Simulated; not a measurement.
# Phonon-limited resistivity of MoW in the B2 ordering

Question: is the lattice of MoW in the B2 ordering stable, and if so, what are its coupling constant and resistivity?

Main program and level: unnamed code; DFT PBE, scalar-relativistic, plane waves, PAW, in the first sound run; inputs show where later runs differ.

This is a report of a sequence of runs, with most program output left out.

The structure was built from a prototype and need not be the compound's stable phase.

## 1. The starting structure

Symmetry: Pm-3m, No. 221, cubic system. Conventional cell: a = 3.155 Å, b = 3.155 Å, c = 3.155 Å, α = 90.00°, β = 90.00°, γ = 90.00°. Mo has 8 W at 2.73 Å nearest. Nearest to W lie 8 Mo at 2.73 Å. Farther neighbours are not listed.

## 2. Relaxation

The structure is brought to rest under this functional.

The input, input.yaml:

```yaml
crystal:
  lattice:
    - [3.15501, 0.0, 0.0]
    - [0.0, 3.15501, 0.0]
    - [0.0, 0.0, 3.15501]
  atoms:
    - { symbol: Mo, position: [0.0, 0.0, 0.0] }
    - { symbol: W, position: [0.5, 0.5, 0.5] }
kpoints:
  mp_grid: { grid: [10, 10, 10] }
hamiltonian:
  xc: pbe
scf:
  occupations: { method: gaussian, width: 0.1 }
output:
  forces: true
  stress: true
  eigenvalues: true
  write_density: true
  write_potential: true
  elf: true
  volumetric_format: npy
relax:
  adjacent_minimum: "off"
  f_tol: 0.005
  max_steps: 80
  cell: { stress_tol: 0.05 }
```

Run with:

```sh
dft run input.yaml --threads 4 --pin off --max-ram 8192MiB --backend cpu --events-out ev --progress --plain --runs-dir out
```

Run time: 2.7 s. Hardware: 4 threads of Intel Xeon Platinum 8375C at 2.90GHz (Ice Lake), shared host; peak memory 0.42 GiB.

Relaxation path:

```
step  energy less that of the first step (eV)  largest force component (eV/Å)  pressure (GPa)  volume (Å³)
   1                                   0.0000                          0.0000            4.79        31.41
   2                                   0.0371                          0.0000          -10.43        33.23
   3                                  -0.0074                          0.0000           -0.29        31.96
   4                                  -0.0075                          0.0000           -0.01        31.93
  5*                                  -0.0077                          0.0000           -0.01        31.93
```

Relaxation steps marked * repeat the geometry before them on a plane-wave basis chosen anew for their cell, so energy and pressure can jump there. Relaxation step 2 was tried and not accepted.

Forces are held to the 48 operations that the run works with; a distortion that breaks them can't arise in this run.

```
conventional cell, symmetrised  before  after  change
                         a (Å)   3.155  3.172  +0.6 %
                         b (Å)   3.155  3.172  +0.6 %
                         c (Å)   3.155  3.172  +0.6 %
              volume (Å³/atom)   15.70  15.96  +1.7 %
```

The relaxed structure:

```
Mo W
1.0
     3.17238    0.00000    0.00000
     0.00000    3.17238    0.00000
     0.00000    0.00000    3.17238
Mo W
1 1
Direct
  0.00000 0.00000 0.00000
  0.50000 0.50000 0.50000
```

This step gave:

```
pressure          : -0.009235 GPa
volume per atom   : 15.96 Å³
metallic on mesh  : yes
gap on the k-mesh : 0 eV
```

ELF in the ac plane at fractional y = 0.000, with atoms of Mo within 0.2 Å of it. It is the smooth field of the valence electrons, not physical close to the nuclei.

Ten even steps from '0' (0.14) to '9' (0.75):
```
4699400232004996
8998301343103899
9985212454212589
5432124555421234
0001235555532100
0012455555554210
1234555444555432
3345555444555543
1234555444555432
0012455555554210
0001235555532100
5432124555421234
9985212454212589
8998301343103899
4699400232004996
1489500131005984
```
Columns run along a (3.2 Å), rows up along c (3.2 Å). Atoms in or near the plane, at fractional coordinates: Mo at (0.00, 0.00).

Valence density in the ac plane at fractional y = 0.000, with atoms of Mo within 0.2 Å of it. It is the smooth field of the valence electrons, not physical close to the nuclei.

Ten even steps from '0' (0.2 e/Å³) to '9' (6.6 e/Å³):
```
9985100000001589
9863100000001368
5531000000000135
2110000000000011
0000000000000000
0000000000000000
0000000000000000
0000000000000000
0000000000000000
0000000000000000
0000000000000000
2110000000000011
5531000000000135
9863100000001368
9985100000001589
9995200000002599
```
Columns run along a (3.2 Å), rows up along c (3.2 Å). Atoms in or near the plane, at fractional coordinates: Mo at (0.00, 0.00).

Electrostatic potential energy in the ac plane at fractional y = 0.000, with atoms of Mo within 0.2 Å of it. With pseudopotentials it is smooth inside the atoms' cores, unlike the true potential.

Values in eV, 16 rows by 16 columns:
```
-63 -63 -51 -33 -10   8  17  21  22  21  17   8 -10 -33 -51 -63
-55 -51 -40 -22  -3  12  19  22  22  22  19  12  -3 -22 -40 -51
-37 -33 -22  -7   7  16  20  22  23  22  20  16   7  -7 -22 -33
-13 -10  -3   7  15  19  21  22  23  22  21  19  15   7  -3 -10
  7   8  12  16  19  21  22  22  23  22  22  21  19  16  12   8
 17  17  19  20  21  22  22  22  22  22  22  22  21  20  19  17
 21  21  22  22  22  22  22  22  22  22  22  22  22  22  22  21
 22  22  22  23  23  23  22  22  22  22  22  23  23  23  22  22
 21  21  22  22  22  22  22  22  22  22  22  22  22  22  22  21
 17  17  19  20  21  22  22  22  22  22  22  22  21  20  19  17
  7   8  12  16  19  21  22  22  23  22  22  21  19  16  12   8
-13 -10  -3   7  15  19  21  22  23  22  21  19  15   7  -3 -10
-37 -33 -22  -7   7  16  20  22  23  22  20  16   7  -7 -22 -33
-55 -51 -40 -22  -3  12  19  22  22  22  19  12  -3 -22 -40 -51
-63 -63 -51 -33 -10   8  17  21  22  21  17   8 -10 -33 -51 -63
-63 -63 -55 -37 -13   7  17  21  22  21  17   7 -13 -37 -55 -63
```
Columns run along a (3.2 Å; values clipped at the 3rd and 97th percentile), rows up along c (3.2 Å). Atoms in or near the plane, at fractional coordinates: Mo at (0.00, 0.00).

The largest force is now zero by symmetry and the largest stress component 0.0092 GPa, small enough for phonons.

## 3. Lattice stability: q 2×2×2, k 6×6×6

Couplings are defined for a stable lattice alone, so phonons come first.

The input, input.yaml:

```yaml
crystal:
  lattice:
    - [3.1723782136, 0.0, 0.0]
    - [0.0, 3.1723782136, 0.0]
    - [0.0, 0.0, 3.1723782136]
  atoms:
    - { symbol: Mo, position: [0.0, 0.0, 0.0] }
    - { symbol: W, position: [0.5, 0.5, 0.5] }
kpoints:
  mp_grid: { grid: [6, 6, 6] }
hamiltonian:
  xc: pbe
scf:
  occupations: { method: methfessel_paxton, width: 0.2 }
output:
  eigenvalues: true
phonons:
  method: dfpt
  qmesh: [2, 2, 2]
  temperatures: { t_max: 1000, t_step: 50 }
  qpath:
    path:
      - [[0.0, 0.0, 0.0], [0.0, 0.5, 0.0], [0.5, 0.5, 0.0], [0.0, 0.0, 0.0], [0.5, 0.5, 0.5], [0.0, 0.5, 0.0]]
      - [[0.5, 0.5, 0.5], [0.5, 0.5, 0.0]]
    npoints: 10
```

The job ended after 7.8 s (4 threads; peak memory 0.58 GiB).

This step gave:

```yaml
zero_point_energy: 0.06656 eV/cell
share_of_imaginary_modes_in_the_plain_interpolation_between_solved_wavevectors: 0
highest_frequency_solved_or_plainly_interpolated: 272.3 cm⁻¹
debye_temperature_second_moment: 346 K
```

Solved on the 2×2×2 mesh alone; all other wavevectors are interpolated. Phonon branches along the path, in cm⁻¹:

```
    point  branch 1  branch 2  branch 3  branch 4  branch 5  branch 6
        Γ         0         0         0       187       187       187
  halfway        75        75       142       179       179       231
        X       117       117       164       164       194       272
  halfway       123       143       170       173       228       269
        M       130       162       162       182       267       267
  halfway       100       128       153       177       218       234
        Γ         0         0         0       187       187       187
  halfway       136       136       148       217       225       225
        R       160       160       160       236       236       236
  halfway       140       147       162       213       224       260
        X       117       117       164       164       194       272
jump to R       160       160       160       236       236       236
  halfway       146       160       160       210       252       252
        M       130       162       162       182       267       267
```

Lowest modes at the softest wavevector of the mesh. Modes at q = (0.000, 0.000, 0.500), with each element's share of the kinetic energy:

```
mode  frequency (cm⁻¹)  Mo %  W %
   1             116.7     0  100
   2             116.7     0  100
   3             164.4   100    0
   4             164.4   100    0
   5             194.1     0  100
   6             272.3   100    0
```

Displacements in mode 1 (116.7 cm⁻¹), the largest set to 1, in the home cell:
```
Mo1 0.00 0.00 0.00
W2  0.00 1.00 0.00
```

Displacements in mode 6 (272.3 cm⁻¹), the largest set to 1, in the home cell:
```
Mo1 0.00 0.00 1.00
W2  0.00 0.00 0.00
```

Among the solved wavevectors the lowest mode, translations apart, is 117 cm⁻¹, so these are real on this k mesh.

## 4. Coupling and resistivity: q 2×2×2, k 6×6×6, scattering 8×8×8

The cheapest meshes give a first estimate and the cost of a run.

Edit input.yaml of step 3 so:

```diff
@@ -25 +25,5 @@
     npoints: 10
+  electrical_resistivity:
+    mesh: [8, 8, 8]
+    temperatures: [20.0, 50.0, 77.0, 100.0, 150.0, 200.0, 300.0, 400.0, 600.0, 800.0]
+  electron_occupations: "off"
```

Run time: 16 s. Hardware: 4 threads; peak memory 0.69 GiB.

This step gave:

- resistivity at 300 K: 6.89 μΩ cm
- coupling constant λ: 0.3354
- density of states at the Fermi level: 0.4993 states/eV a spin and cell
- log mean phonon energy ħω_log: 21.14 meV
- transport coupling constant λ_tr: 0.3027, 0.3027, 0.3027 (xx, yy, zz)
- Drude plasma energy: 6.903, 6.903, 6.903 eV (xx, yy, zz)
- resistivity times mean free path: 8.327, 8.327, 8.327 × 10⁻¹⁶ Ω m² (xx, yy, zz)
- second-moment phonon energy ħω₂: 22.71 meV, from the broadened α²F curve
- coupling λ by branch: 0.0587, 0.0379, 0.0481, 0.0815, 0.0614, 0.0477 (branches by rank of frequency)

Table of Eliashberg function α²F by phonon energy; read off at these points:

```
phonon energy (meV)      α²F   α²F tr
                2.0        0        0
                3.0   1.0e-4        0
                4.0   2.7e-4   1.0e-4
                5.0   6.9e-4   3.5e-4
                6.0  0.00165   8.5e-4
                7.0  0.00241  0.00151
                8.0  0.00365  0.00253
                9.0  0.00521  0.00401
               10.0  0.00840  0.00716
               11.0   0.0135   0.0117
               12.0   0.0200   0.0175
               13.0   0.0317   0.0276
               14.0   0.0666   0.0577
               15.0    0.137    0.116
               16.0    0.194    0.154
               17.0    0.121    0.115
               18.0    0.134    0.133
               19.0    0.132    0.138
               19.6    0.267    0.275
               20.0    0.226    0.207
               21.0    0.118    0.103
               22.0    0.243    0.195
               22.8    0.529    0.443
               23.0    0.488    0.418
               24.0    0.293    0.242
               25.0    0.197    0.187
               26.0    0.142    0.136
               27.0    0.133    0.132
               28.0    0.147    0.146
               28.6    0.195    0.188
               29.0    0.146    0.139
               30.0    0.179    0.175
               31.0    0.169    0.159
               32.0    0.192    0.179
               32.3    0.193    0.183
               33.0    0.113    0.115
```

Resistivity, by row:

```
T (K)  ρ_xx (μΩ cm)     ρ_yy     ρ_zz  ρ by Ziman's lowest order, mean  ρ by relaxation times, mean  within 2 % of the coarser mesh
   20       0.00179  0.00179  0.00179                           0.0035                     0.002322                              no
   50        0.1728   0.1728   0.1728                           0.2519                        0.188                              no
   77        0.7018   0.7018   0.7018                            0.873                       0.7599                              no
  100         1.322    1.322    1.322                            1.531                        1.432                              no
  150         2.782    2.782    2.782                            3.028                         3.01                              no
  200         4.203    4.203    4.203                            4.495                         4.54                              no
  300          6.89     6.89     6.89                            7.335                        7.428                              no
  400         9.453    9.453    9.453                            10.12                        10.18                              no
  600         14.35    14.35    14.35                            15.62                        15.42                              no
  800         18.99    18.99    18.99                            21.07                        20.37                              no
```

By its own test the run is not converged in the mesh. λ = 0.335 and 6.89 μΩ cm at 300 K. The run's own test puts 32 % between its two finest meshes on the component of the resistivity at 300 K that moves most, so it is not converged. By the run's own test λ moves by 21 % between its two finest scattering meshes.

## 5. Coupling and resistivity: q 2×2×2, k 8×8×8, scattering 12×12×12

The next rung changes the k mesh of the density and its response; the scattering mesh, which samples the Fermi surface.

Edit input.yaml of step 4 so:

```diff
@@ -9,3 +9,3 @@
 kpoints:
-  mp_grid: { grid: [6, 6, 6] }
+  mp_grid: { grid: [8, 8, 8] }
 hamiltonian:
@@ -26,4 +26,3 @@
   electrical_resistivity:
-    mesh: [8, 8, 8]
+    mesh: [12, 12, 12]
     temperatures: [20.0, 50.0, 77.0, 100.0, 150.0, 200.0, 300.0, 400.0, 600.0, 800.0]
-  electron_occupations: "off"
```

Wall time 32 s (4 threads); peak memory 0.74 GiB.

This step gave:

```
zero point energy                                 : 0.06460 eV/cell
highest frequency, solved or plainly interpolated : 260.6 cm⁻¹
Debye temperature (second moment)                 : 336 K
resistivity at 300 K                              : 8.612 μΩ cm
coupling constant λ                               : 0.3513
density of states at the Fermi level              : 0.5417 states/eV a spin and cell
log mean phonon energy ħω_log                     : 20.26 meV
transport coupling constant λ_tr                  : 0.324, 0.324, 0.324 (xx, yy, zz)
Drude plasma energy                               : 6.266, 6.266, 6.266 eV (xx, yy, zz)
resistivity times mean free path                  : 9.261, 9.261, 9.261 × 10⁻¹⁶ Ω m² (xx, yy, zz)
second-moment phonon energy ħω₂                   : 21.93 meV, from the broadened α²F curve
coupling λ by branch                              : 0.066, 0.0443, 0.0425, 0.0835, 0.0698, 0.0452 (branches by rank of frequency)
```

Phonon-limited, linearised Boltzmann equation on a 12x12x12 mesh. Table of resistivity, along x by temperature:

```
temperature (K)  resistivity, along x (μΩ cm)
             20                       0.00421
             50                         0.258
             77                         0.965
            100                          1.77
            150                          3.61
            200                          5.37
            300                          8.61
            400                          11.6
            600                          17.2
            800                          22.4
```

By its own test the run is not converged in the mesh. λ = 0.351 and 8.61 μΩ cm at 300 K, against 0.335 and 6.89 in the run with q 2×2×2, k 6×6×6, scattering 8×8×8 (+4.7 % and +25.0 %).

## 6. Couplings from displaced supercells: supercell 2×2×2, k 8×8×8

Displaced supercells give the couplings at their own wavevectors under any functional, without linear response.

input.yaml, the sections that differ from step 5:

```yaml
phonons:
  method: fd
  supercell: [2, 2, 2]
  temperatures: { t_max: 1000, t_step: 50 }
  qpath:
    path:
      - [[0.0, 0.0, 0.0], [0.0, 0.5, 0.0], [0.5, 0.5, 0.0], [0.0, 0.0, 0.0], [0.5, 0.5, 0.5], [0.0, 0.5, 0.0]]
      - [[0.5, 0.5, 0.5], [0.5, 0.5, 0.0]]
    npoints: 10
  commensurate_couplings: {}
# crystal, kpoints, hamiltonian, scf, output: as in step 5
```

Elapsed: 18 s, on 4 threads; peak memory 1.5 GiB.

At the supercell's wavevectors; few wavevectors, no converged lambda. Couplings at the supercell's wavevectors:

```
channel   q1   q2   q3  star  mode  omega (meV)  lambda, width 0.149 eV  lambda, width 0.298 eV  <D²> (eV/Å)², width 0.149 eV  <D²> (eV/Å)², width 0.298 eV
      1    0    0    0     1     4        23.13                 0.03607                  0.1598                        0.1676                         1.091
      1    0    0    0     1     5        23.13                 0.03607                  0.1598                        0.1676                         1.091
      1    0    0    0     1     6        23.13                 0.03607                  0.1598                        0.1676                         1.091
      1    0    0  0.5     3     1         14.2                 0.04692                   0.106                        0.6314                         1.189
      1    0    0  0.5     3     2         14.2                 0.04692                   0.106                        0.6314                         1.189
      1    0    0  0.5     3     3        21.02                 0.03005                 0.08375                        0.4625                         1.075
      1    0    0  0.5     3     4        21.02                 0.03005                 0.08375                        0.4625                         1.075
      1    0    0  0.5     3     5        22.33                  0.1484                  0.1122                         4.941                         3.114
      1    0    0  0.5     3     6        32.31                  0.1196                 0.09501                         4.348                          2.88
      1    0  0.5  0.5     3     1         14.3                 0.08378                  0.1956                        0.5193                          1.53
      1    0  0.5  0.5     3     2        19.01                 0.05459                 0.03765                        0.5433                        0.4728
      1    0  0.5  0.5     3     3        19.01                 0.05459                 0.03765                        0.5433                        0.4728
      1    0  0.5  0.5     3     4         21.3                 0.02134                   0.164                        0.1532                         1.485
      1    0  0.5  0.5     3     5        31.88                 0.07253                 0.06814                         1.231                         1.459
      1    0  0.5  0.5     3     6        31.88                 0.07253                 0.06814                         1.231                         1.459
      1  0.5  0.5  0.5     1     1        20.29                 0.02915                 0.05936                        0.7393                         1.245
      1  0.5  0.5  0.5     1     2        20.29                 0.02915                 0.05936                        0.7393                         1.245
      1  0.5  0.5  0.5     1     3        20.29                 0.02915                 0.05936                        0.7393                         1.245
      1  0.5  0.5  0.5     1     4        29.12                 0.08441                  0.0804                         2.302                         1.814
      1  0.5  0.5  0.5     1     5        29.12                 0.08441                  0.0804                         2.302                         1.814
      1  0.5  0.5  0.5     1     6        29.12                 0.08441                  0.0804                         2.302                         1.814
```

Among the solved wavevectors the lowest mode, translations apart, is 114 cm⁻¹, so these are real on this k mesh.

[end of part 1 of 2]

[Logs are printed without paths, hosts, clocks, repeated set-up lines and the standing remarks that a program may print on its own settings, such as how far it seeks lower states.]

[Hosts, paths, dates, database ids (printed as entryN), source tags and the programs' standing remarks are cut or masked in the printed files.]
